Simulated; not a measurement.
## InCl₂: from a trial structure to a relaxed crystal

Level of theory: DFT PBE, scalar-relativistic, plane waves, PAW.

InCl₂ was placed on the 2H molybdenite structure type (P6_3/mmc, No. 194), with In in place of Mo, Cl in place of S, at a guessed volume.

Input of the last, converged step (default PAW datasets):

```yaml
crystal:
  lattice:
    - [3.9693297864, 0.0, 0.0]
    - [-1.9846648932, 3.437540431, 0.0]
    - [0.0, 0.0, 13.7281849649]
  atoms:
    - { symbol: In, position: [0.3333333333, 0.6666666667, 0.25] }
    - { symbol: In, position: [0.6666666667, 0.3333333333, 0.75] }
    - { symbol: Cl, position: [0.3333333333, 0.6666666667, 0.6294868299] }
    - { symbol: Cl, position: [0.6666666667, 0.3333333333, 0.1294868299] }
    - { symbol: Cl, position: [0.3333333333, 0.6666666667, 0.8705131701] }
    - { symbol: Cl, position: [0.6666666667, 0.3333333333, 0.3705131701] }
basis:
  ecutwfc: 420
kpoints:
  mp_grid: { grid: [12, 12, 4] }
hamiltonian:
  xc: pbe
scf:
  occupations: { method: gaussian, width: 0.1 }
output:
  forces: true
  stress: true
  eigenvalues: true
relax:
  adjacent_minimum: "off"
  f_tol: 0.01
  max_steps: 80
  cell: { stress_tol: 0.05 }
```

Launched as:

```bash
dft run input.yaml --threads 1 --pin off --max-ram 2560MiB --backend cpu --events-out ev --progress --plain --runs-dir out
```

It took 33 s on 1 thread of Intel(R) Xeon(R) 6975P-C (Granite Rapids), on a shared host, peak memory 0.61 GiB.

End of the output:

```
SCF converged after 7 iterations
Free energy (F): -15517.992797 eV
Harris-Foulkes:  -15517.992797 eV  (|F-HF|=0.00e0)
Internal energy: -15517.944589 eV  (E = F + TS)
E sigma→0 (E₀):  -15517.968693 eV
Entropy (-TS):   -0.048208 eV (-8.035 meV/atom)
Fermi energy:    3.380315 eV
--- Per-component energies (eV) ---
  E_band       = -318.759138
  E_kinetic    = 1121.754201
  E_local      = -4658.893067  (includes V_loc(G=0)·N_el)
  E_nonlocal   = 849.402649
  E_hartree    = 1819.850028
  E_xc         = -856.011926
  E_vxc        = -681.952203  (∫ρ·V_xc dr)
  E_paw        = -10943.637417  (= ΣΔE_a)
  E_vpaw       = -588.771315  (= ΣTr[D̂ρ^β])
  E_aug_tail   = 0.000417  (compensation charges beyond the density's cutoff)
  E_ewald      = -2850.409474
  E_smearing   = -0.048208  (= −TS)
  E_closure    =  0.000000  (closes the sum)
  Σ components = -15517.992797   (vs F -15517.992797, Δ=0.00e0)
--- Forces (eV/Å), atoms counted from 1 ---
  atom   1  In     0.00000000     0.00000000     0.00000000
  atom   2  In     0.00000000     0.00000000     0.00000000
  atom   3  Cl     0.00000000     0.00000000    -0.00505348
  atom   4  Cl     0.00000000     0.00000000    -0.00505348
  atom   5  Cl     0.00000000     0.00000000     0.00505348
  atom   6  Cl     0.00000000     0.00000000     0.00505348
  max |Σ_I F_I| component: 4.16e-17 eV/Å
--- Stress (GPa, compression-positive) ---
        0.034647       0.000000       0.000000
        0.000000       0.034647       0.000000
        0.000000       0.000000       0.027313
  P = ⅓ Tr σ = 0.0322 GPa (0.322 kbar)
--- Relaxed structure (2 steps of the walk, 2 accepted, 1 SCFs on fresh bases) ---
  F+E_penalty+E_count = -15517.99279706 eV   max|allowed force component| = 5.053e-3 eV/Å   (the final SCF, on the basis selected at the relaxed cell)
  cell:  # Å, volume = 189.5038 Å³
    - [3.992098, 0.0, 0.0]
    - [-1.996049, 3.457259, 0.0]
    - [0.0, 0.0, 13.730448]
  atoms:
    - { symbol: In, position: [0.333333, 0.666667, 0.250000] }
    - { symbol: In, position: [0.666667, 0.333333, 0.750000] }
    - { symbol: Cl, position: [0.333333, 0.666667, 0.630097] }
    - { symbol: Cl, position: [0.666667, 0.333333, 0.130097] }
    - { symbol: Cl, position: [0.333333, 0.666667, 0.869903] }
    - { symbol: Cl, position: [0.666667, 0.333333, 0.369903] }
```

Absolute energies hang on the potentials; compare differences alone.

The result has space group P6_3/mmc (No. 194). In is coordinated by 6 Cl at 2.83 Å; around Cl lie 3 In at 2.83 Å and 1 Cl at 3.29 Å.

Against the elements it lies at -0.75 eV/atom. Formation energies are uncorrected and refer to the elements' standard structures at the same level (Cl₂ as a molecule).

For metals, differences of a few meV/atom aren't resolved. No dispersion correction is applied, so the spacing between layers, chains or molecules is poorly fixed, and with it the volume and density.

Symmetry constrained the relaxation, so the result can be a saddle point.